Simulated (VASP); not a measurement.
Wanted: the native input for a VASP 6.6.1 run.

```yaml
Task: single point
Functional: PBEsol
Potentials_or_basis: VASP PAW PBE potentials, release 64 (Tc_pv, O)
Cutoff: 520 eV
k_mesh: 7 × 7 × 7
Occupations: gaussian, width 0.05 eV
Spin: collinear spin, ferromagnetic start
Starting_moments: "[0.5, 0.0, 0.0] μB"
Hubbard_terms: Tc d U = 7 eV
Further_INCAR_settings: ALGO = Fast; EDIFF = 1e-06; NBANDS = 24
```

The structure of TcO2 lies in POSCAR:

```
TcO2
1.0
    0.0000000000      2.4506882600      2.4506882600
    2.4506882600      0.0000000000      2.4506882600
    2.4506882600      2.4506882600      0.0000000000
Tc O
1 2
Direct
    0.0000000000      0.0000000000      0.0000000000
    0.2500000000      0.2500000000      0.2500000000
    0.7500000000      0.7500000000      0.7500000000
```

The cell comes from a database or a generator and needn't be the stable form of this composition.

One way to write it, as run:

INCAR

```
SYSTEM = TcO2
  ALGO = Fast
  EDIFF = 1E-6
  ENCUT = 520
  GGA = PS
  ISIF = 2
  ISMEAR = 0
  ISPIN = 2
  LASPH = .TRUE.
  LCHARG = .TRUE.
  LDAU = .TRUE.
  LDAUJ = 0 0
  LDAUL = 2 -1
  LDAUPRINT = 1
  LDAUTYPE = 2
  LDAUU = 7 0
  LELF = .TRUE.
  LMAXMIX = 4
  LORBIT = 11
  LREAL = .FALSE.
  LVHAR = .TRUE.
  LWAVE = .FALSE.
  MAGMOM = 0.5 0 0
  NBANDS = 24
  NELM = 100
  PREC = Accurate
  SIGMA = 0.05
```

KPOINTS

```
k-points
0
G
  7 7 7
  0 0 0
```

Potentials or basis: VASP PAW PBE potentials, release 64 (Tc_pv, O).

The run is started by

```console
$ cat potpaw_PBE.64/Tc_pv/POTCAR potpaw_PBE.64/O/POTCAR > POTCAR
$ mpirun -np 1 vasp_std > vasp.out
```

It gave:

The pressure is -7.9 GPa and the band gap on the k mesh is none (metal or under the smearing width). The net moment is 1.00 μB per cell, the site moments are Tc +0.91; O +0.06 μB and the valence electrons inside the program's atomic spheres are Tc 11.55; O 5.01.

Caveat: the PAW data sets were made with another functional, which shifts forces and pressure a little.

Run time: 45 s on 1 thread of Intel(R) Xeon(R) Platinum 8259CL CPU @ 2.50GHz (Skylake/Cascade Lake), with other jobs on the host, peak memory 0.18 GiB.
